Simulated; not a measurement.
**Relaxing yttrium (bcc)**

All numbers below come from DFT, r2SCAN, plane waves (500 eV) with PAW, scalar-relativistic. (PAW data from PBE, frozen cores regenerated.)

k-point mesh 11×11×11, Fermi-Dirac smearing 0.05 eV, starting moments 1.00 μB. Cell and atoms relax.

Starting structure:

```yaml
crystal:
  lattice:
    - [-2.0208580385, 2.0208580385, 2.0208580385]
    - [2.0208580385, -2.0208580385, 2.0208580385]
    - [2.0208580385, 2.0208580385, -2.0208580385]
  atoms:
    - { symbol: "Y", position: [0.0, 0.0, 0.0], spin: 1.0 }
hamiltonian:
  xc: r2scan
  pseudopotentials:
    kind: paw
    paw:
      "Y": "pseudopotentials/Y.paw"
basis:
  ecutwfc: 500
  fft_grid_basis: typed
kpoints:
  mp_grid: { grid: [11, 11, 11], shift: [0, 0, 0] }
magnetization:
  spin_polarized: true
scf:
  occupations: { method: fermi_dirac, width: 0.05 }
relax:
  max_steps: 60
  f_tol: 0.01
  cell: {}
```

Problem. What cell does the relaxation end in?

Solution. Im-3m (spin ignored) with a = 4.072 Å; 33.76 Å³ per atom against 33.01 at the start (2.3 %).

Problem. How much energy does the relaxation gain?

Solution. 2.0 meV per atom.

Path of the relaxation (the plane waves are chosen anew near the end, which can shift the energy a little):

| step | E − E(final) (meV/atom) | V (Å³/atom) | P (GPa) | max force (eV/Å) |
| --- | --- | --- | --- | --- |
| 0 | 2.04 | 33.012 | 0.89 | 0.000 |
| 1 | 0.11 | 33.693 | 0.07 | 0.000 |
| 2 | 0.11 | 33.755 | 0.00 | 0.000 |
| 3 | 0.00 | 33.755 | 0.00 | 0.000 |

Problem. Which magnetic state does it end in?

Solution. ferromagnetic, net 0.48 μB per atom; moments 0.25 μB.

Cost: a run of the r2SCAN relaxation behind this needed 11 s on 2 threads of Arm Neoverse V2, with a peak memory of 0.4 GiB. The command was `dft run input.yaml --threads 2 --pin off --max-ram 6144MiB --backend cpu --events-out ev --progress --plain --runs-dir out`. The host was shared, and the program was a development build.
